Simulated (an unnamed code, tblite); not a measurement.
## A script for Zn$_{2}$SeS (GFN2-xTB)

These are simulated results from tblite 0.8.0, not measurements. The cell was built from a prototype and was relaxed with r2SCAN in plane waves (unnamed code). It may be hypothetical. All runs are without spin polarisation.

The symmetry is P-4m2 (No. 115, tetragonal); conventional cell a = 3.909 Å, c = 5.523 Å, 21.10 Å³ an atom. S is surrounded by 4 Zn at 2.35 Å; Zn is surrounded by 2 S at 2.35 Å and 2 Se at 2.43 Å; Se is surrounded by 4 Zn at 2.43 Å.

tblite solves periodic systems at the zone centre alone, so the script builds a cluster of 3×3×2 conventional cells (72 atoms), which folds in a coarse mesh of k points.

Input script:

```python
import json
from ase import Atoms
from ase.build import make_supercell
from ase.units import Bohr, GPa, Hartree
from tblite.interface import Calculator

atoms = Atoms(['S', 'Zn', 'Se', 'Zn'],
              cell=[[3.909068, 0.0, -0.0], [-0.0, 3.909068, 0.0], [-0.0, 0.0, 5.522662]],
              scaled_positions=[[-0.0, 0.0, -0.0], [0.0, 0.5, 0.762914], [0.5, 0.5, 0.5], [0.5, 0.0, 0.237086]],
              pbc=True)
cluster = make_supercell(atoms, [[3, 0, 0], [0, 3, 0], [0, 0, 2]])
calc = Calculator('GFN2-xTB', cluster.numbers, cluster.positions / Bohr, lattice=cluster.cell[:] / Bohr, periodic=cluster.pbc)
calc.set('temperature', 0.02 / Hartree)
calc.set('max-iter', 150)
res = calc.singlepoint()
levels = res.get('orbital-energies') * Hartree
nv = round(res.get('orbital-occupations').sum() / 2)
cells = len(cluster) // len(atoms)
out = {'energy_per_cell': res.get('energy') * Hartree / cells, 'homo': levels[nv - 1], 'lumo': levels[nv],
       'stress': (-res.get('virial') * Hartree / cluster.get_volume() / GPa).tolist(), 'charges': res.get('charges')[:len(atoms)].tolist(), 'electrons': 2 * nv / cells}
json.dump(out, open('results.json', 'w'))
for key, value in out.items():
    print(key, value)
```

Command: `python run.py`.

What it printed:

```
------------------------------------------------------------
  cycle        total energy    energy error   density error
------------------------------------------------------------
      1     -118.4063494133  -1.1872110E+02   4.4576101E-01
      2     -127.3084785628  -8.9021291E+00   3.0883415E-01
      3     -137.3195420264  -1.0011063E+01   1.4290243E-01
      4     -137.7489551439  -4.2941312E-01   1.0735483E-01
      5     -139.1846078791  -1.4356527E+00   5.2404455E-02
      6     -139.5301598036  -3.4555192E-01   2.4027073E-02
      7     -139.5906231816  -6.0463378E-02   1.3747056E-02
      8     -139.6203282730  -2.9705091E-02   2.4278877E-03
      9     -139.6209756221  -6.4734914E-04   1.1295120E-03
     10     -139.6211364009  -1.6077875E-04   5.5375966E-04
     11     -139.6211827204  -4.6319506E-05   1.2342046E-04
     12     -139.6211816952   1.0251692E-06   8.4703018E-05
     13     -139.6211818094  -1.1423055E-07   7.8075358E-05
     14     -139.6211826455  -8.3612218E-07   3.3966268E-05
     15     -139.6211828234  -1.7782054E-07   5.2133121E-06
------------------------------------------------------------

energy_per_cell -211.07143905473538
homo -10.00301195856383
lumo -7.439058478821489
stress [[4.103749169876879, -2.7097363332224976e-07, -6.739299256293276e-07], [-2.709736332920581e-07, 4.103753191708965, -9.296767813507385e-07], [-6.739299255715236e-07, -9.296767814618311e-07, 3.6278771876066562]]
charges [-0.2995082272957292, 0.20459284269625855, -0.10965778163292118, 0.20458856288742067]
electrons 16.0
```

The cycle table is in hartree for the whole cluster, and the lines after it are in eV (the energy for one cell). The printed stress is in GPa and positive in compression, and the pressure is its mean diagonal.

GFN2-xTB gives a gap of 2.56 eV. On the same cell, plane-wave PBE (unnamed code, 6×6×6 k points and the special points) gives a gap of 1.62 eV and r2SCAN a gap of 2.17 eV; on shared hosts these took about 13 and 30 core-seconds on the 4-atom cell. Semilocal gaps usually lie below measured ones. xTB was fitted to molecules, so gaps, charges and pressures of solids can be far off, and the gap also depends on the size of the cluster.

The same script was run on cells scaled at fixed shape and fractional coordinates:

| volume (Å³/atom) | energy (meV/atom) | pressure (GPa, positive in compression) | gap (eV) |
| --- | --- | --- | --- |
| 18.57 | 128.6 | 13.57 | 4.71 |
| 19.83 | 45.9 | 7.87 | 3.51 |
| 21.10 | 0.0 | 3.95 | 2.56 |
| 22.36 | -19.3 | 1.20 | 1.83 |
| 23.63 | -18.3 | -1.17 | 1.26 |

A Birch-Murnaghan fit puts the minimum at 22.92 Å³/atom, 8.6 % above the given cell, with a bulk modulus of 39.9 GPa at fixed shape.

xTB was fitted mostly to molecules, and a small cluster samples few k points, so gaps, pressures and kinks along a curve can be far from a solid's.

The runs are scalar-relativistic, without spin-orbit coupling.
